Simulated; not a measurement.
**Migration barriers of anion vacancies in rocksalt crystals**

Calculated with an electronic-structure code (density functional theory, PAW, plane waves); no spin–orbit coupling unless a column names it. Nudged elastic band with a climbing image, PBEsol, fixed supercells of 63 atoms, the single k point (¼, ¼, ¼) without its symmetry partners, no charge corrections. The last column is HSE06 on the PBEsol first end and highest image.

```tsv
crystal	atom that jumps	cell charge	moment (μB)	jump of the moving atom (Å)	barrier forward (eV)	barrier back (eV)	HSE06 forward (eV)
BaO	O	+2	0 (no spin)	3.74	0.71	0.70	0.87
LiBr	Br	+1	0 (no spin)	3.66	0.77	0.77	0.78
LiF	F	+1	0 (no spin)	2.70	0.80	0.80	0.80
MgSe	Se	0	0 (no spin)	3.81	2.63	2.63	2.92
NaF	F	0	1.0	3.30	?	?	–
NaF	F	+1	0 (no spin)	3.12	0.82	0.82	0.85
NaH	H	0	1.0	3.41	0.98	0.98	–
NaH	H	+1	0 (no spin)	3.23	0.49	0.49	0.51
SrO	O	+2	0 (no spin)	3.50	1.56	1.56	1.65
ZnO	O	0	0 (no spin)	2.98	1.88	1.88	–
```

Estimate the barrier for the jump of F in NaF (anion vacancy, charge 0).

The run gave 1.58 eV forward and 1.58 eV back.

With an assumed attempt frequency of 10¹³ per second, and taking the larger of each row's two barriers, how often does the easiest jump occur at 300 K and at 1000 K?

H in NaH (q = +1), 0.49 eV: 10¹³·exp(−0.49/0.02585) ≈ 6e+04 and 10¹³·exp(−0.49/0.08617) ≈ 3e+10 per second.

Each band follows one chosen jump, which needn't be the easiest path. The one k point singles out an axis, so ends can be distorted along it. These are migration barriers alone; diffusion also needs the defect to form.

In both crystals computed in two charge states, filling the vacancy with one electron nearly doubles the barrier: from 0.82 to 1.58 eV in NaF and from 0.49 to 0.98 eV in NaH. The neutral vacancy is an F centre, its electron held in the empty anion site by the Madelung potential of the surrounding cations. As the anion moves to the saddle, it splits that site into two partial vacancies and repels the trapped electron, which probably loses much of its electrostatic stabilisation. The empty, positively charged vacancy has no such cost. Its shorter jumps in both crystals also fit neighbouring anions being drawn towards it.

Ion size alone doesn't order the barriers: LiF and LiBr are almost equal for the charged vacancy, despite their very different anions. The low value for NaH suggests that the soft, compressible hydride ion squeezes between the cations more easily than fluoride. Its actual jump rate could also be changed by zero-point motion and tunnelling, which a classical barrier leaves out.

Timing: 10 timed runs behind this (PBEsol path search; inputs of 63 atoms) needed 11 to 39 s of wall time each (median 25 s), on one NVIDIA GB200 or GB300 GPU, with 8 threads of Arm Neoverse V2. Launch command of the longest: `dft run in.yaml --threads 8 --pin off --max-ram 118750MiB --runs-dir r --events-out ev --progress --plain --backend cuda --devices 0, --max-vram 170GiB`. The hosts were shared, and the program was a development build.
